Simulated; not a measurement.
**SnS: pressure up to the limit of the methods**

An exercise on one series of results from a longer session: the logs are not shown, and one member is left open.

Program: an electronic-structure code. Level of theory: DFT, LDA, PAW with the program's default frozen-core files, scalar-relativistic. These are calculated values, not measurements.

## The system as given

Symmetry: F-43m, No. 216, cubic system. Conventional cell: a = 5.730 Å, b = 5.730 Å, c = 5.730 Å, α = 90.00°, β = 90.00°, γ = 90.00°. Around Sn (site symmetry -43m) lie 4 S at 2.48 Å. Around S (site symmetry -43m) lie 4 Sn at 2.48 Å.

Structure file:

```
CELL_PARAMETERS angstrom
0.00000 2.86484 2.86484
2.86484 0.00000 2.86484
2.86484 2.86484 0.00000
ATOMIC_POSITIONS crystal
Sn 0.00000 0.00000 0.00000
S 0.25000 0.25000 0.25000
```

Whether this phase is the stable one at these pressures isn't tested.

Atoms are numbered in the order of the input: Sn1, S2.

Set-up of the first run:

Input file input.yaml:

```yaml
crystal:
  lattice:
    - [0.0, 2.8648392049, 2.8648392049]
    - [2.8648392049, 0.0, 2.8648392049]
    - [2.8648392049, 2.8648392049, 0.0]
  atoms:
    - { symbol: Sn, position: [0.0, 0.0, 0.0] }
    - { symbol: S, position: [0.25, 0.25, 0.25] }
kpoints:
  mp_grid: { grid: [13, 13, 13] }
scf:
  occupations: { method: fermi_dirac, width: 0.1 }
hamiltonian:
  xc: lda
  pseudopotentials: { kind: paw }
output:
  forces: true
  stress: true
  write_density: true
  write_potential: true
  elf: true
  volumetric_format: npy
relax:
  f_tol: 0.005
  max_steps: 40
  cell: {}
```

The run is started by

```console
$ dft run input.yaml --threads 1 --pin off --max-ram 2048MiB --backend cpu --events-out ev --progress --plain --runs-dir out
```

Steps of the session up to this table: Cell relaxed at zero pressure, PAW; Volume scaled by 1, PAW; Volume scaled by 0.94, PAW; Volume scaled by 0.88, PAW; Volume scaled by 0.8, PAW; Volume scaled by 0.72, PAW; Volume scaled by 0.72, PAW (cutoff 800 eV); Volume scaled by 0.64, PAW; Volume scaled by 0.55, PAW; Volume scaled by 0.55, PAW (cutoff 1000 eV).

One table of the session follows, with a row left open; its other results are not shown here.

```
              method  volume over the first  volume (Å³/atom)  pressure (GPa)
                 PAW                      1            31.863            0.00
                 PAW                   0.94            29.951            2.65
                 PAW                   0.88            28.039            6.09
                 PAW                    0.8            25.490           12.55
                 PAW                   0.72            22.941           22.32
                 PAW                   0.64            20.392           37.75
                 PAW                   0.55            17.525           68.59
PAW (cutoff 1000 eV)                   0.55            17.525           68.55
 PAW (cutoff 800 eV)                   0.72                 ?               ?
```

Q: Estimate the row for PAW (cutoff 800 eV), 0.72 from the others.

**Answer.** volume (Å³/atom): 22.941; pressure (GPa): 22.29.

Run times: 9 timed runs behind this (inputs of 2 atoms) took 6.5 to 46 s of wall time each (median 8.5 s), on one thread of Arm Neoverse V2. The hosts were shared, so the times are rough. The program was a development build.
